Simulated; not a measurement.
Is this Be2CdSe structure a true minimum?

The cell was found from a proposed guess, not taken from experiment.

Theory: DFT PBE, scalar-relativistic, plane waves, PAW. Settings: cutoff 420 eV, Γ-centred mesh 12×12×4 on the computed 8-atom cell, Gaussian smearing of 0.10 eV; no spin polarisation.

The cell below (8 atoms, space group P3m1 (No. 156)) is relaxed within its symmetry.

```cif
data_structure
_symmetry_space_group_name_H-M 'P 1'
_symmetry_Int_Tables_number 1
_cell_length_a 3.8064
_cell_length_b 3.8064
_cell_length_c 11.1012
_cell_angle_alpha 90.000
_cell_angle_beta 90.000
_cell_angle_gamma 120.000
_cell_volume 139.29
loop_
_atom_site_label
_atom_site_type_symbol
_atom_site_fract_x
_atom_site_fract_y
_atom_site_fract_z
_atom_site_occupancy
Be1 Be 0.33333 0.66667 0.92856 1
Be2 Be 0.66667 0.33333 0.92256 1
Be3 Be 0.33333 0.66667 0.24772 1
Be4 Be 0.00000 0.00000 0.98196 1
Cd1 Cd 0.00000 0.00000 0.76143 1
Cd2 Cd 0.66667 0.33333 0.57681 1
Se1 Se 0.33333 0.66667 0.44510 1
Se2 Se 0.00000 0.00000 0.18386 1
```

For the test it was strained at random (σ = 1.5 % a component), the atoms were moved at random (σ = 0.15 Å), and all was relaxed again on a coarse 6×6×2 mesh (in the run’s order of axes) with 0.20 eV smearing, with no symmetry imposed.

**Question.** What happens?

**Answer.** It returns, within 1 meV/atom of the unmoved cell on that mesh and with the same symmetry when read at 0.1 Å (Cm at 0.01 Å, so small strains and shifts remain). No instability shows in this cell; modes of other wave vectors, which need another repeat, aren't tested.

Wall-clock times with 8 atoms in the input, where recorded: PBE single point, 21 s; PBE cell relaxation (2 runs), 8.1 to 8.7 min each. They ran on one thread of Intel Xeon at 2.5 GHz (Skylake/Cascade Lake). Launch command: `dft run input.yaml --threads 1 --pin off --max-ram 2560MiB --backend cpu --events-out ev --progress --plain --runs-dir out`. This isn't a like-for-like benchmark. The hosts were shared, so the times are rough. The program was a development build.
